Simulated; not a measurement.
Method: DFT PBE, scalar-relativistic, plane waves, PAW. All cells share a 420 eV cutoff and Γ-centred k meshes spaced at most about 0.3 Å⁻¹ (about 0.25 or finer for metals, 2π included). No spin polarisation.

Temperature and zero-point effects are left out.

Two forms of GaB3 were relaxed alike.

1.

```cif
data_structure
_symmetry_space_group_name_H-M 'Pm-3m'
_symmetry_Int_Tables_number 221
_cell_length_a 3.2805
_cell_length_b 3.2805
_cell_length_c 3.2805
_cell_angle_alpha 90.000
_cell_angle_beta 90.000
_cell_angle_gamma 90.000
_cell_volume 35.30
loop_
_atom_site_label
_atom_site_type_symbol
_atom_site_symmetry_multiplicity
_atom_site_Wyckoff_symbol
_atom_site_fract_x
_atom_site_fract_y
_atom_site_fract_z
_atom_site_occupancy
Ga1 Ga 1 a 0.00000 0.00000 0.00000 1
B1 B 3 c 0.00000 0.50000 0.50000 1
```

2.

```cif
data_structure
_symmetry_space_group_name_H-M 'Fm-3m'
_symmetry_Int_Tables_number 225
_cell_length_a 5.3121
_cell_length_b 5.3121
_cell_length_c 5.3121
_cell_angle_alpha 90.000
_cell_angle_beta 90.000
_cell_angle_gamma 90.000
_cell_volume 149.90
loop_
_atom_site_label
_atom_site_type_symbol
_atom_site_symmetry_multiplicity
_atom_site_Wyckoff_symbol
_atom_site_fract_x
_atom_site_fract_y
_atom_site_fract_z
_atom_site_occupancy
Ga1 Ga 4 a 0.00000 0.00000 0.00000 1
B1 B 4 b 0.50000 0.00000 0.00000 1
B2 B 8 c 0.25000 0.75000 0.75000 1
```

Question: Which is lower in energy, and by how much?

Answer: Cell 1 is lower, by 159 meV/atom. Cell 1 has the Cu3Au (L1_2) type, space group Pm-3m (No. 221), 8.8 Å³/atom and no gap on its mesh; cell 2 has the BiF3 (D0_3) type, space group Fm-3m (No. 225), 9.4 Å³/atom and no gap. Counting B atoms around Ga (those within 1.25 times the shortest such distance or 1.15 times the sum of covalent radii; a plus sign parts nearer from farther groups), cell 1 has Ga 12 and cell 2 has Ga 8+6. The denser one is the lower, and pressure would at first widen the difference. Even the lower one lies +1.63 eV/atom against the reference forms of the elements (uncorrected), so neither is stable at this level. Both come from invented guesses. The lowest form computed isn't among them: it has space group Cm (No. 8), 11.4 Å³/atom and lies 1.12 eV/atom below the best shown.

Cells relaxed within their symmetry can be saddle points. Some types were kept out of the candidates beforehand, so the set may lack a known form.
